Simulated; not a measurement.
A crystal relaxed with r2SCAN in a PAW code has space group Amm2 (No. 38) and a = 3.332 Å, b = 6.685 Å, c = 9.472 Å.

| atom | site | x | y | z |
| --- | --- | --- | --- | --- |
| Xx | 2a | 0.0000 | 0.5000 | 0.5028 |
| Xx | 4e | 0.5000 | 0.2546 | 0.7495 |
| Sb | 2a | 0.0000 | 0.5000 | 0.9994 |
| B | 2b | 0.5000 | 0.5000 | 0.3765 |
| B | 4d | 0.0000 | 0.7668 | 0.1328 |
| B | 2b | 0.5000 | 0.5000 | 0.8566 |

With r2SCAN the valence top lies at Γ and the conduction bottom at T, 0.58 eV higher; the smallest vertical gap, at Γ, is 0.73 eV. The HSE06 gap is indirect, 1.08 eV (Γ to T), below the direct gap of 1.23 eV at Γ. Meshes: r2SCAN 8×6×6, HSE06 4×4×4. r2SCAN's ε∞ is 9.4, 9.5 and 9.5 along x, y and z.

Question: Which element is Xx?
A. N
B. As
C. P
D. Bi

Answer: C. Xx is P: an ordered 8-atom cell of B₄SbP₃ on the zincblende lattice (Amm2). P has 4 B at 1.99–2.05 Å; P has 4 B at 1.93–2.08 Å; Sb has 4 B at 2.15–2.19 Å and 2 Sb at 3.33 Å; B has 4 P at 2.05–2.08 Å; B has 3 P at 1.99–2.00 Å and 1 Sb at 2.19 Å; B has 2 P at 1.93 Å and 2 Sb at 2.15 Å.

No spin polarisation. The prototype was imposed, so other structures may be more stable.

No spin-orbit coupling is included; it can move band edges with weight on the heavy atoms by tenths of an eV.

The meshes of the hybrids are coarse, so their gaps aren't converged to the digits shown.

Timing: 7 timed runs behind this (inputs of 8 atoms) took 20 s to 4.7 min of wall time each (median 56 s), on 4 threads of Intel Xeon at 2.5 GHz (Skylake/Cascade Lake). For example: r2SCAN single point, 25 s; r2SCAN relaxation, 56 s; HSE06 single point, 4.7 min. The times give a sense of scale, and aren't a controlled comparison. The hosts were shared with other jobs. The program was a development build.
